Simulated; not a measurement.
Structures of SrLi2: which is lowest?

Plane-wave DFT with scalar-relativistic PAW potentials, cutoff 420 eV, Γ-centred meshes chosen by cell and gap, Gaussian smearing with energies taken to zero width. Every cell was relaxed (cell and atoms) in a run of its own, within the symmetry of its start. Functional: PBE.

Relaxed structures (starts from databases or built by putting these elements on another compound's sites):
A. P4/nmm, 6 atoms in the computed cell, a = 4.844 Å, c = 8.359 Å; sites (symmetry × multiplicity) Li -4m2 × 2 + 4mm × 2, Sr 4mm × 2; start: built
B. P4_2/mnm, 6 atoms in the computed cell, a = 6.217 Å, c = 6.479 Å; sites (symmetry × multiplicity) Li m.2m × 4, Sr m.mm × 2; start: built
C. P6/mmm, 3 atoms in the computed cell, a = 5.225 Å, c = 4.244 Å; sites (symmetry × multiplicity) Li -6m2 × 2, Sr 6/mmm × 1; start: built

Task: Rank them by energy. Could pressure change the order?

Result:
| structure | group | E − E(lowest) (meV/atom) | V (Å³/atom) | gap on mesh (eV) |
| --- | --- | --- | --- | --- |
| A | P4/nmm | 0.0 | 32.69 | 0.00 |
| C | P6/mmm | 24.9 | 33.45 | 0.00 |
| B | P4_2/mnm | 465 | 41.74 | 0.00 |

A is lowest, 25 meV/atom under C. The lowest is also the densest of these, so pressure wouldn't bring one of the others in at first order. Other structures may lie lower than all of these, and vibrations aren't counted.

Time and hardware: 3 timed runs behind this (PBE cell relaxation; inputs of 3 to 6 atoms) took 19 to 58 s of wall time each, on one thread of Intel Xeon 6975P-C (Granite Rapids). Launch command: `dft run input.yaml --threads 1 --pin off --max-ram 2560MiB --backend cpu --events-out ev --progress --plain --runs-dir out`. The hosts were shared, and the program was a development build.
